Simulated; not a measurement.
# Which starts lead to the lowest In2Ga3As3 cell?

Level of theory: DFT PBE, scalar-relativistic, plane waves, PAW. Each cell gets a short relaxation within its symmetry: 420 eV, a coarse mesh through Γ, smearing of 0.2 eV, at most 16 steps to 0.08 eV/Å and 0.8 GPa. No spin polarisation. Energies are free energies per atom, good to about 0.1 eV/atom between metallic cells, end volumes are rough, and groups of ends are read at 0.1 Å.

The candidates are structure types from databases with the species swapped, cells proposed by chemical analogy and random cells on Wyckoff sites, with guessed sizes.

```csv
#,made from,sites,V start (Å³/atom)
1,proposed by analogy (P6_3/mcm),In 4d; Ga 6g; As 6g,21.2
2,proposed by analogy (P-4m2),"In 2g; Ga 2g, 1d; As 2f, 1a",22.0
3,random sites (Pm-3m),"In 1a, 1b; Ga 3c; As 3d",22.2
4,random sites (R-3m),"In 3b, 3a; Ga 9d; As 9e",22.1
5,random sites (I4/mmm),"In 4e; Ga 4c, 2b; As 2a, 4d",26.6
6,random sites (P6/mmm),In 2d; Ga 3g; As 3f,22.2
7,random sites (Pm-3m),"In 1b, 1a; Ga 3d; As 3c",22.9
8,random sites (P-3m1),"In 2d; Ga 2d, 1b; As 3e",21.4
9,random sites (P6/mmm),In 2e; Ga 3g; As 3f,21.9
10,random sites (P6/mmm),"In 2d; Ga 2c, 1a; As 3g",23.9
11,random sites (R-3m),"In 3a, 3b; Ga 9e; As 9d",23.3
12,Mn3Fe3Ge2 cell (P-6m2),"In 1b, 1e; Ga 3j; As 3k",19.2
13,Nb3V3Ge2 cell (R32),In 6c; Ga 9d; As 9e,21.6
14,Ce2Tl3Sn3 cell (Pmmm),"In 2q; Ga 2t, 1b; As 1d, 1e, 1g",20.1
15,Nb2Al3Ga3 cell (P-4m2),"In 2g; Ga 2g, 1b; As 1d, 1a, 1c",20.6
16,random sites (P-62m),In 2c; Ga 3f; As 3g,24.9
17,random sites (R-3m),In 6c; Ga 9e; As 9d,24.0
18,random sites (P-3m1),In 2d; Ga 3f; As 3e,25.4
19,Nd2In3Sn3 cell (Pmmm),"In 2q; Ga 1e, 1d, 1b; As 2t, 1g",21.6
20,random sites (P-62m),"In 2c; Ga 2e, 1b; As 3g",24.3
21,proposed by analogy (P3m1),"In 1b, 1a; Ga 1b, 1a, 1c; As 1b, 1c, 1a",23.8
22,Nb3Al2Mo3 cell (R32),In 6c; Ga 9e; As 9d,22.0
23,Tb2In3Sn3 cell (Pmmm),"In 2q; Ga 2t, 1e; As 1g, 1b, 1d",21.5
24,Y2In3Pb3 cell (Pmmm),"In 2q; Ga 2t, 1g; As 1e, 1d, 1b",22.6
25,K3Cu3P2 cell (R-3m),"In 6c; Ga 9e; As 6c, 3b",22.0
26,proposed by analogy (P-4m2),"In 2g; Ga 2g, 1d; As 2f, 1a",22.1
27,random sites (P4/mmm),"In 2g; Ga 2e, 1a; As 2h, 1b",25.8
28,Ti3In3Rh2 cell (P-62m),In 2c; Ga 3g; As 3f,21.5
29,Fe2Pd3Au3 cell (Pmmm),"In 2q; Ga 1b, 1g, 1e; As 2t, 1d",21.6
```

Question: Which candidates end lowest after the short relaxation, and how do the others rank?

Answer: The lowest end has space group P3m1 (No. 156) and 26.1 Å³/atom; only candidate 21 reaches it. The lowest start before relaxing, candidate 3, ends 0.15 eV/atom higher, so unrelaxed energies would have misled. 2 other ends lie within 0.1 eV/atom of it, so the top isn't resolved yet.

```
 #  E start (eV/atom)  E end (eV/atom)  end group  V end (Å³/atom)       finished  same end as
21               0.19             0.00       P3m1             26.1            yes            -
 2               0.27             0.01      P-4m2             27.1            yes            -
26               0.29             0.02      P-4m2             27.0            yes            -
 3               0.15             0.15      Pm-3m             21.7            yes            -
 7               0.16             0.15      Pm-3m             21.8            yes            3
 5               1.29             0.15     I4/mmm             22.6            yes            -
11               0.26             0.15       R-3m             21.6            yes            3
 1               0.30             0.16   P6_3/mcm             23.3            yes            -
14               0.29             0.18       Pmmm             22.5            yes            -
23               0.28             0.18       Pmmm             22.2            yes           14
24               0.28             0.18       Pmmm             22.2            yes           14
16               1.61             0.20      P-62m             25.1            yes            -
 9               0.34             0.22     P6/mmm             21.2            yes            -
22               0.32             0.22        R32             22.2            yes            -
13               0.31             0.22        R32             22.2            yes           22
12               0.35             0.24      P-6m2             22.9            yes            -
 4               0.25             0.25       R-3m             21.6            yes            -
28               0.39             0.25      P-62m             22.9            yes            -
15               0.26             0.25      P-4m2             21.9            yes            -
29               0.28             0.25       Pmmm             21.4            yes            -
19               0.27             0.27       Pmmm             21.5            yes           29
18               2.36             0.30      P-3m1             30.9            yes            -
17               1.26             0.32       R-3m             22.1  stopped early            -
25               1.58             0.34       R-3m             22.1            yes            -
 8               3.47             0.38      P-3m1             26.6            yes            -
20               1.59             0.43      P-62m             24.8            yes            -
27               1.18             0.45     P4/mmm             36.4            yes            -
 6               3.66             0.72     P6/mmm             49.0            yes            -
10               3.42             1.04     P6/mmm             46.4            yes            -
```

Energies count from the lowest end; groups are read at 0.1 Å. Cells stopped early, at the step cap or the time limit, are upper bounds. Ends are matched loosely, so a merged end can be a slightly distorted copy, and ends listed apart can be strained forms of one structure.

The runs shown took about 28 CPU minutes on Intel(R) Xeon(R) 6975P-C (Granite Rapids), a shared host. Some types were kept out of the candidates beforehand, so the set may lack a known form.
